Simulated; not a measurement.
Input

```yaml
crystal:
  lattice:
    - [0.0, 1.9871056548, 1.9871056548]
    - [1.9871056548, 0.0, 1.9871056548]
    - [1.9871056548, 1.9871056548, 0.0]
  atoms:
    - { symbol: W, position: [0.0, 0.0, 0.0] }
hamiltonian:
  xc: lda
  pseudopotentials:
    kind: paw
    paw:
      W: "pseudopotentials/W.paw"
basis:
  ecutwfc: 420
  fft_grid_basis: typed
kpoints:
  mp_grid: { grid: [15, 15, 15], shift: [0, 0, 0] }
magnetization:
  spin_polarized: false
scf:
  occupations: { method: fermi_dirac, width: 0.1 }
  lower_state_search: "off"
output:
  stress: true
```

and its output:

```
Warning: the record states the generating functional pbe (its physics header spells it `PBE`), which answers neither for hamiltonian.xc's functional nor for the lda family's — results may be inconsistent (PPs are generated against a specific XC)
Engine: dft, aarch64-unknown-linux-gnu
Pseudopotentials: kind: paw
Pseudopotential: W, paw, valence charge 14, recommended cutoff 420 eV (normal) 
Functional definition: SPW92
  exchange = slater_x
  correlation = pw_c
Crystal: 1 atoms, lattice volume = 15.693 Å³
Basis set: ecut = 420 eV, 331 PW (Γ)
Bands: 11, of which v1, the nominal top of the filled ones, is band 7 counted from 1 (6 counted from 0)
Symmetry: 48 space group operations
Space group: Fm-3m (ITA 225), of the structure as read, at distance tolerance 2.5e-5 Å
k-points: 120 of 3375
Non-local potential: W, projectors of the file, l = 0: 3, l = 1: 2, l = 2: 2, l = 3: 1
PAW form: soft (Blöchl's): semilocal exchange-correlation on the pseudo side does not see the compensation charge
PAW frozen core: W, regenerated for the run's functional, and the local potential with it (the file was generated under x = pbe(κ = 0.804, μ = 0.2195149727645171), c = pbe(β = 0.06672455060314922))
PAW one-centre angular grid: W, 590 points (default); XC on 64 Gauss nodes
Initial density: superposition of atomic densities (neutral atoms: chi_scale 0, normalization atom), corrected by the library's trained network
Initial wavefunctions: pseudopotential atomic-orbital guess
Functional: x = slater, c = lda
SCF iter   1: F=—  HF=-10129.377551 eV  |F-HF|=—  |Δ(HF+E_count)|=         —  Δρ=7.82e-3  dr2=8.15e-3  ethr=1.77e-3  ⟨swp⟩=5.0  Hψ=7078  notcnv=0
SCF iter   2: F=—  HF=-10129.374471 eV  |F-HF|=—  |Δ(HF+E_count)|=   3.08e-3  Δρ=2.93e-3  dr2=5.86e-4  ethr=5.82e-5  ⟨swp⟩=1.2  Hψ=2362  notcnv=0
SCF iter   3: F=—  HF=-10129.374403 eV  |F-HF|=—  |Δ(HF+E_count)|=   6.81e-5  Δρ=8.43e-4  dr2=3.35e-5  ethr=4.19e-6  ⟨swp⟩=1.7  Hψ=1461  notcnv=0
SCF iter   4: F=—  HF=-10129.374403 eV  |F-HF|=—  |Δ(HF+E_count)|=   2.23e-7  Δρ=4.40e-5  dr2=9.21e-8  ethr=2.39e-7  ⟨swp⟩=1.0  Hψ=1339  notcnv=0
iter 5 did not close the SCF: its close was put off for the readings that it lacked (scf_convergence_deferred on its scf_iter line)
SCF iter   5: F=-10129.374403 eV  HF=-10129.374403 eV  |F-HF|=8.09e-9  |Δ(HF+E_count)|=   2.15e-8  Δρ=8.32e-6  dr2=9.75e-9  ethr=6.58e-10  ⟨swp⟩=2.0  Hψ=2197  notcnv=0
SCF iter   6: F=-10129.374403 eV  HF=-10129.374403 eV  |F-HF|=6.00e-11  |Δ(HF+E_count)|=   4.39e-9  Δρ=7.52e-7  dr2=7.16e-11  ethr=6.97e-11  ⟨swp⟩=1.8  Hψ=4237  notcnv=0
SCF 1 converged in 6 iterations: F = -10129.374403 eV  dr2 = 7.16e-11
SCF converged after 6 iterations
Free energy (F): -10129.374403 eV
Harris-Foulkes:  -10129.374403 eV  (|F-HF|=6.00e-11)
Internal energy: -10129.339328 eV  (E = F + TS)
E sigma→0 (E₀):  -10129.356866 eV
Entropy (-TS):   -0.035076 eV (-35.076 meV/atom)
Fermi energy:    22.049780 eV
--- Per-component energies (eV) ---
  E_band       = -81.104130
  E_kinetic    = 451.635227
  E_local      = -600.126896  (includes V_loc(G=0)·N_el)
  E_nonlocal   = 6.913066
  E_hartree    = 214.996275
  E_xc         = -265.266040
  E_vxc        = -239.234767  (∫ρ·V_xc dr)
  E_paw        = -8309.778558  (= ΣΔE_a)
  E_vpaw       = -130.283469  (= ΣTr[D̂ρ^β])
  E_aug_tail   = -0.000070  (compensation charges beyond the density's cutoff)
  E_ewald      = -1627.995485
  E_core_change = 0.283153  (= ΣΔE_core)
  E_smearing   = -0.035076  (= −TS)
  E_closure    = 0.000000  (closes the sum)
  Σ components = -10129.374403   (vs F -10129.374403, Δ=0.00e0)
--- Stress (GPa, compression-positive) ---
       -0.434224      -0.000000      -0.000000
        0.000000      -0.434224       0.000000
       -0.000000       0.000000      -0.434224
  P = ⅓ Tr σ = -0.4342 GPa (-4.342 kbar)
```

The run behind this needed 0.7 s (wall time) on 2 threads (processor not recorded). The program was a development build.
